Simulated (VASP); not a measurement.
# From VASP inputs to the unnamed code: MoSe$_{2}$ (1T (CdI2) bulk)

INCAR

```
LCHARG = .FALSE.
GGA = PS
SIGMA = 0.02
ISMEAR = -1
IBRION = -1
EDIFF = 1E-7
ENCUT = 520
LWAVE = .FALSE.
NBANDS = 20
PREC = Accurate
ISIF = 2
LREAL = .FALSE.
LASPH = .TRUE.
NELM = 120
NSW = 0
```

KPOINTS

```
KPOINTS created by Atomic Simulation Environment
0
Gamma
12 12 4
0 0 0
```

KPOINTS_OPT

```
special points
7
Reciprocal
0.0000000000 0.0000000000 0.0000000000 1
0.5000000000 0.0000000000 0.0000000000 1
0.3333333333 0.3333333333 0.0000000000 1
0.0000000000 0.0000000000 0.5000000000 1
0.5000000000 0.0000000000 0.5000000000 1
0.3333333333 0.3333333333 0.5000000000 1
0.2000000000 0.2000000000 0.5000000000 1
```

POSCAR

```
Mo Se
 1.0000000000000000
     3.3028517915759221   -0.0000000000293316    0.0000000000000000
    -1.6514258957625592    2.8603535564543603    0.0000000000000000
     0.0000000000000000    0.0000000000000000    6.5200580410281717
 Mo  Se
   1   2
Cartesian
  0.0000000000000000  0.0000000000000000  0.0000000000000000
  0.0000000000169344  1.9069023709597965  1.6849302138856392
  1.6514258957964287  0.9534511854652323  4.8351278271425313
```

VASP ran with the recommended PBE PAW datasets (26 valence electrons in the cell).

Problem. Translate these files to an unnamed-code input.

Solution. 

```yaml
crystal:
  lattice:
    - [3.3028517916, 0.0, 0.0]
    - [-1.6514258958, 2.8603535565, 0.0]
    - [0.0, 0.0, 6.520058041]
  atoms:
    - { symbol: Mo, position: [0.0, 0.0, 0.0] }
    - { symbol: Se, position: [0.3333333333, 0.6666666667, 0.258422579] }
    - { symbol: Se, position: [0.6666666667, 0.3333333333, 0.741577421] }
kpoints:
  mp_grid: { grid: [12, 12, 4] }
  band_path:
    path:
      - [0.0, 0.0, 0.0]
      - [0.5, 0.0, 0.0]
      - [0.3333333333, 0.3333333333, 0.0]
      - [0.0, 0.0, 0.5]
      - [0.5, 0.0, 0.5]
      - [0.3333333333, 0.3333333333, 0.5]
      - [0.2, 0.2, 0.5]
    npoints: 1
hamiltonian:
  xc: pbesol
scf:
  occupations: { method: fermi_dirac, width: 0.02 }
  n_extra_bands: 4
output:
  forces: true
  stress: true
  eigenvalues: true
```

Other inputs would serve too.

```csv
,VASP,unnamed code
gap between bands v and c,-0.89 eV (bands overlap: a metal),-0.88 eV (bands overlap: a metal)
least direct gap,0.00 eV,0.00 eV
pressure,-1.9 GPa,-2.2 GPa
largest force,0.01 eV/Å,0.03 eV/Å
```

The two codes use different PAW datasets and cutoffs. VASP's cell holds 26 valence electrons and the unnamed code's 46. The unnamed code's stress includes a Pulay correction; VASP's doesn't.

The PBEsol single point behind this (3 atoms in its input) needed 2.2 min of wall time on one MPI rank of Intel Xeon Platinum 8488C. Command: `mpirun -np 1 vasp_std`. The host was shared, so the time is rough.
